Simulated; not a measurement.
Input

```yaml
crystal:
  lattice:
    - [2.1071951087, 0.0, 0.0]
    - [-1.0535975543, 1.8248844949, 0.0]
    - [0.0, 0.0, 3.4410496125]
  atoms:
    - { symbol: C, position: [0.3333333333, 0.6666666667, 0.25] }
    - { symbol: C, position: [0.6666666667, 0.3333333333, 0.75] }
hamiltonian:
  xc: rpbe
  pseudopotentials:
    kind: paw
    paw:
      C: "pseudopotentials/C.paw"
basis:
  ecutwfc: 420
  fft_grid_basis: typed
kpoints:
  mp_grid: { grid: [17, 17, 9], shift: [0, 0, 0] }
magnetization:
  spin_polarized: false
scf:
  occupations: { method: fermi_dirac, width: 0.1 }
relax:
  max_steps: 60
  f_tol: 0.01
  cell: {}
```

and its output:

```
Engine: dft, aarch64-unknown-linux-gnu
Pseudopotentials: kind: paw
Pseudopotential: C, paw, valence charge 4, recommended cutoff 420 eV (normal) 
Functional definition: RPBE
  parameter kappa = 0.804
  parameter beta = 0.06672455060314922
  exchange = rpbe_x(kappa = kappa, mu = beta*pi^2/3)
  correlation = pbe_c(beta = beta)
Crystal: 2 atoms, lattice volume = 13.232 Å³
Basis set: ecut = 420 eV, 263 PW (Γ), exchange–correlation on 30×30×48 points (8 copies of the dense FFT grid, shifted against one another)
Bands: 8, of which v1, the nominal top of the filled ones, is band 4 counted from 1 (3 counted from 0)
Symmetry: 24 space group operations
Space group: P63/mmc (ITA 194), of the structure as read, at distance tolerance 2.4e-5 Å
k-points: 165 of 2601
Non-local potential: C, projectors of the file, l = 0: 2, l = 1: 2, l = 2: 1
PAW form: soft (Blöchl's): semilocal exchange-correlation on the pseudo side does not see the compensation charge
PAW frozen core: C, regenerated for the run's functional, and the local potential with it (the file was generated under x = pbe(κ = 0.804, μ = 0.2195149727645171), c = pbe(β = 0.06672455060314922))
PAW one-centre angular grid: C, 110 points (default); XC on 64 Gauss nodes
Initial density: superposition of atomic densities (neutral atoms: chi_scale 0, normalization atom), corrected by the library's trained network
Initial wavefunctions: pseudopotential atomic-orbital guess
Functional: x = rpbe, c = pbe(β = 0.06672455060314922)
SCF iter   1: F=—  HF=-495.491041 eV  |F-HF|=—  |Δ(HF+E_count)|=         —  Δρ=7.63e-3  dr2=3.51e-3  ethr=1.77e-3  ⟨swp⟩=4.4  Hψ=8476  notcnv=0
SCF iter   2: F=—  HF=-495.490722 eV  |F-HF|=—  |Δ(HF+E_count)|=   3.18e-4  Δρ=4.31e-3  dr2=1.13e-3  ethr=4.38e-5  ⟨swp⟩=1.0  Hψ=2640  notcnv=0
SCF iter   3: F=—  HF=-495.490617 eV  |F-HF|=—  |Δ(HF+E_count)|=   1.06e-4  Δρ=1.52e-4  dr2=1.30e-6  ethr=1.42e-5  ⟨swp⟩=2.4  Hψ=1962  notcnv=0
SCF iter   4: F=—  HF=-495.490645 eV  |F-HF|=—  |Δ(HF+E_count)|=   2.78e-5  Δρ=2.70e-5  dr2=4.58e-8  ethr=1.63e-8  ⟨swp⟩=2.3  Hψ=1930  notcnv=0
iter 5 did not close the SCF: its close was put off for the readings that it lacked (scf_convergence_deferred on its scf_iter line)
SCF iter   5: F=-495.490645 eV  HF=-495.490645 eV  |F-HF|=1.31e-11  |Δ(HF+E_count)|=   1.15e-8  Δρ=1.96e-6  dr2=2.00e-10  ethr=5.73e-10  ⟨swp⟩=2.1  Hψ=1959  notcnv=0
SCF iter   6: F=-495.490645 eV  HF=-495.490645 eV  |F-HF|=7.96e-13  |Δ(HF+E_count)|=  1.59e-11  Δρ=1.31e-7  dr2=6.25e-13  ethr=2.50e-12  ⟨swp⟩=1.0  Hψ=3903  notcnv=0
SCF 1 converged in 6 iterations: F = -495.490645 eV  dr2 = 6.25e-13
...
basis re-selected at this cell: Δ(F+E_penalty+E_count) = -3.080e-3 eV, ΔP = +0.031 GPa vs the last step (what re-selecting the basis moved, of the pressure what is left beyond the Pulay correction that the steps carried, after the strain that the cell walked since its last selection, with what the two solves' SCF thresholds leave and, on support functions, any second-order correction that the steps lacked; it is no measure of the basis error at this ecutwfc). The dense FFT grid was sized anew with the basis: this SCF ran on 12×12×64 points, the steps before it on 12×12×60, so part of this shift can come from that change (see relax.cell in the input reference). This SCF's stress stands 2.16e-1 GPa from its target on what of the cell is left free (relax.cell.stress_tol is 5.00e-2 GPa) and its largest allowed force component is 2.71e-20 eV/Å (relax.f_tol is 1.00e-2 eV/Å): not within both, so this SCF does not close the relaxation
Step failed. What follows is not a result of the run: it is the report of the last solve that finished, which converged after 4 SCF iterations.
Free energy (F): -496.690993 eV
Harris-Foulkes:  -496.690993 eV  (|F-HF|=6.03e-12)
Internal energy: -496.668181 eV  (E = F + TS)
E sigma→0 (E₀):  -496.679587 eV
Entropy (-TS):   -0.022812 eV (-11.406 meV/atom)
Fermi energy:    4.795511 eV
--- Per-component energies (eV) ---
  E_band       = -32.790632
  E_kinetic    = 169.658040
  E_local      = -451.362904  (includes V_loc(G=0)·N_el)
  E_nonlocal   = 52.843443
  E_hartree    = 161.006023
  E_xc         = -94.012700
  E_vxc        = -116.173601  (∫ρ·V_xc dr)
  E_paw        = -198.613969  (= ΣΔE_a)
  E_vpaw       = -9.767642  (= ΣTr[D̂ρ^β])
  E_aug_tail   = 0.000008  (compensation charges beyond the density's cutoff)
  E_ewald      = -136.156492
  E_core_change = -0.029629  (= ΣΔE_core)
  E_smearing   = -0.022812  (= −TS)
  E_closure    = 0.000000  (closes the sum)
  Σ components = -496.690993   (vs F -496.690993, Δ=0.00e0)
--- Forces (eV/Å), atoms counted from 1 ---
  atom   1  C      0.00000000    -0.00000000    -0.00000000
  atom   2  C     -0.00000000     0.00000000     0.00000000
  max |Σ_I F_I| component: 3.39e-21 eV/Å
--- Stress (GPa, compression-positive) ---
       -0.028749       0.000000      -0.000000
        0.000000      -0.028749      -0.000000
       -0.000000      -0.000000       0.215879
  P = ⅓ Tr σ = 0.0528 GPa (0.528 kbar)
End of that report.
Error: variable-cell relaxation did not converge after 60 `relax_step` rows, as none of its last 7 fresh-basis SCF(s) at a relaxed cell met both thresholds with a finite energy. The last misses `relax.cell.stress_tol`: largest allowed force component 2.71e-20 eV/Å (`relax.f_tol` 1.00e-2 eV/Å), stress off the target on the free part of the cell 2.16e-1 GPa (`relax.cell.stress_tol` 5.00e-2 GPa), F+E_penalty+E_count -496.69099322 eV. The closest is row 60, whose structure comes with this error. Larger ratio of force or stress to its threshold at each such SCF whose figures are numbers: 724.074, 164.799, 68.781, 27.786, 13.405, 7.443, 4.318. The dense FFT grid had 15×15×24 points at the cell where the steps before the first such SCF started and, at each such SCF in turn, 12×12×36, 12×12×45, 12×12×48, 12×12×54, 12×12×60, 12×12×60, 12×12×64, so 6 of them had another grid than the one listed just before. After the last such SCF `relax.max_steps` ran out. If the threshold ratios fall while the rows' cell is stable, continue in a new run from this error's structure with a larger `relax.max_steps`. Ratios that fall only as the cell collapses won't converge, and for ratios that don't fall see `relax.cell`. Where this run's directory can be resumed (`checkpoint.write`), a resume goes on for up to `relax.max_steps` more
  cell:  # Å, volume = 23.7718 Å³
    - [1.7328695503595724, -2.373944398451364e-11, -2.3035572986967976e-30]
    - [-0.8664347751592272, 1.500709052067777, 1.1905119354026448e-30]
    - [-3.677838520819891e-30, 6.481755038664639e-32, 9.141122440563485]
  atoms:
    - { symbol: C, position: [0.3333333333333332, 0.6666666666666665, 0.24999999999999994] }
    - { symbol: C, position: [0.6666666666666665, 0.3333333333333332, 0.7499999999999998] }
```

The calculation stopped without meeting its thresholds.

The RPBE relaxation behind this (2 atoms in its input) lasted 31 s of wall time on 2 threads (processor not recorded). The program was a development build.
